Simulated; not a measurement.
**C: a single-point run**

Wanted: a converged single-point run for C, and a check of what comes out. The structure is shown as the input types it.

Program: an electronic-structure code. Level of theory: density functional or hybrid calculation with the settings of its input, plane waves (as first typed). These are calculated values, not measurements.

2 further runs of the same task are left out: 1 for a known fault of the program, 1 that didn't finish.

## 1. Starting point

It takes space group Fd-3m (No. 227, cubic). Conventional cell: a = 3.560 Å, b = 3.560 Å, c = 3.560 Å, α = 90.00°, β = 90.00°, γ = 90.00°. Around C (site symmetry -43m) lie 4 C at 1.54 Å.

Coordinates:

```cif
data_structure
_symmetry_space_group_name_H-M 'P 1'
_symmetry_Int_Tables_number 1
_cell_length_a 2.5175
_cell_length_b 2.5175
_cell_length_c 2.5175
_cell_angle_alpha 60.000
_cell_angle_beta 60.000
_cell_angle_gamma 60.000
_cell_volume 11.28
loop_
_atom_site_label
_atom_site_type_symbol
_atom_site_fract_x
_atom_site_fract_y
_atom_site_fract_z
_atom_site_occupancy
C1 C 0.00000 0.00000 0.00000 1
C2 C 0.25000 0.25000 0.25000 1
```

## 2. Input and run

File input.yaml:

```yaml
crystal:
  lattice:
    - [0.0, 1.7801241426, 1.7801241426]
    - [1.7801241426, 0.0, 1.7801241426]
    - [1.7801241426, 1.7801241426, 0.0]
  atoms:
    - { symbol: C, position: [0.0, 0.0, 0.0] }
    - { symbol: C, position: [0.25, 0.25, 0.25] }
kpoints:
  mp_grid: { grid: [8, 8, 8] }
hamiltonian:
  xc: pw91
scf:
  occupations: { method: fixed }
  n_extra_bands: 4
output:
  forces: true
  stress: true
  eigenvalues: true
```

Started as:

```bash
dft run input.yaml --threads 4 --pin off --max-ram 3686MiB --backend cpu --events-out ev --progress --plain --runs-dir out
```

What happens when this is run?

Nothing was computed: the input was turned down at the start. Its message: «line 12 column 7: hamiltonian.xc: unknown variant `pw91`, expected one of `lda`, `lda-pw`, `pw92`, `pbe`, `pbesol`, `rpbe`, `revpbe`, `blyp`, ...»

In the input, hamiltonian.xc is pw91. The functional or method isn't one that the program knows by that name.

Remedy: set hamiltonian.xc to pbe. Any name on the list would pass the check; a listed functional of a like name need not be the same functional.
